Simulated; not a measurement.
## 4 guesses for InGe₃S₂ and where they end

Theory: DFT PBE, scalar-relativistic, plane waves, PAW. All cells share a 420 eV cutoff and Γ-centred k meshes spaced at most about 0.3 Å⁻¹ (about 0.25 or finer for metals, 2π included). No spin polarisation in the final relaxations.

Each guess was relaxed in cell and atoms at zero pressure, within the symmetry of its start. All energies are static (0 K, no zero-point motion). Coordination counts S atoms around Ge and In (those within 1.25 times the shortest such distance or 1.15 times the sum of covalent radii, 1.27 where that leaves under three; the shortest distance is added where it exceeds 1.18 times the sum of covalent radii; a slash parts the counts of unlike sites).

```
guess      made from  start group  V start (Å³/atom)  end group  V end (Å³/atom)                        coordination at the end  gap on mesh (eV)  E over the lowest end (meV/atom)
    1  LaGa3Pd2 type       P6/mmm               20.6          ?                ?                                              ?                 ?                                 ?
    2    Y3GeS2 type        P-3m1               21.7      P-3m1             21.3  In 6 from 4.4 Å, Ge 3 from 2.7 Å/6 from 2.7 Å                 0                                 0
    3    random cell       I4/mmm               25.0     I4/mmm             24.7             In 8 from 3.7 Å, Ge 2/8 from 3.7 Å                 0                               269
    4  ErGa2Cu3 type         Cmmm               19.8       Cmmm             23.2  In 8 from 3.6 Å, Ge 4 from 2.7 Å/4 from 3.1 Å                 0                               119
```

Guess 1 as it starts:

```cif
data_structure
_symmetry_space_group_name_H-M 'P 1'
_symmetry_Int_Tables_number 1
_cell_length_a 5.6576
_cell_length_b 5.6576
_cell_length_c 4.4588
_cell_angle_alpha 90.000
_cell_angle_beta 90.000
_cell_angle_gamma 120.000
_cell_volume 123.60
loop_
_atom_site_label
_atom_site_type_symbol
_atom_site_fract_x
_atom_site_fract_y
_atom_site_fract_z
_atom_site_occupancy
In1 In 0.00000 0.00000 0.00000 1
Ge1 Ge 0.50000 0.00000 0.50000 1
Ge2 Ge 0.50000 0.50000 0.50000 1
Ge3 Ge 0.00000 0.50000 0.50000 1
S1 S 0.66667 0.33333 0.00000 1
S2 S 0.33333 0.66667 0.00000 1
```

Problem. Fill in the missing row: what does this guess relax into, and where does it rank?

Solution. It ends in space group P6/mmm (No. 191), with a = 6.568 Å, c = 3.760 Å, 23.4 Å³/atom and no gap. It lies 141 meV/atom over the lowest end, above guess 4 and below guess 3. The shortest distance is 2.67 Å (Ge–S) in this end and 2.68 Å (Ge–S) in the lowest (guess 2).

```
In Ge S
1.0
     6.56823    0.00000    0.00000
    -3.28411    5.68825    0.00000
     0.00000    0.00000    3.75987
In Ge S
1 3 2
Direct
  0.00000 0.00000 0.00000
  0.50000 0.00000 0.50000
  0.50000 0.50000 0.50000
  0.00000 0.50000 0.50000
  0.66667 0.33333 0.00000
  0.33333 0.66667 0.00000
```

Formation energies are uncorrected and refer to the elements' standard structures at the same level.

Problem. Is the lowest end bound against the elements?

Solution. Too close to call: its formation energy is +0.03 eV/atom. The formation energy is too near zero to say whether this cell lies below the elements.

In P-3m1, Cmmm, P6/mmm, I4/mmm an odd number of electrons in the primitive cell allows no gap without spin; a larger cell or a magnetic state could open one. The reference form of S is held partly by dispersion forces, which this level lacks. Cells relaxed within their symmetry can be saddle points. A lower structure may well exist outside this small set. Some types were kept out of the candidates beforehand, so the set may lack a known form.

Time and hardware: 4 of the runs behind this (PBE cell relaxation; inputs of 6 atoms) needed 4.5 to 6.9 min of wall time each, on one thread of Intel Xeon at 2.5 GHz (Skylake/Cascade Lake). Launch command: `dft run input.yaml --threads 1 --pin off --max-ram 2560MiB --backend cpu --events-out ev --progress --plain --runs-dir out`. The hosts were shared with other jobs. The program was a development build.
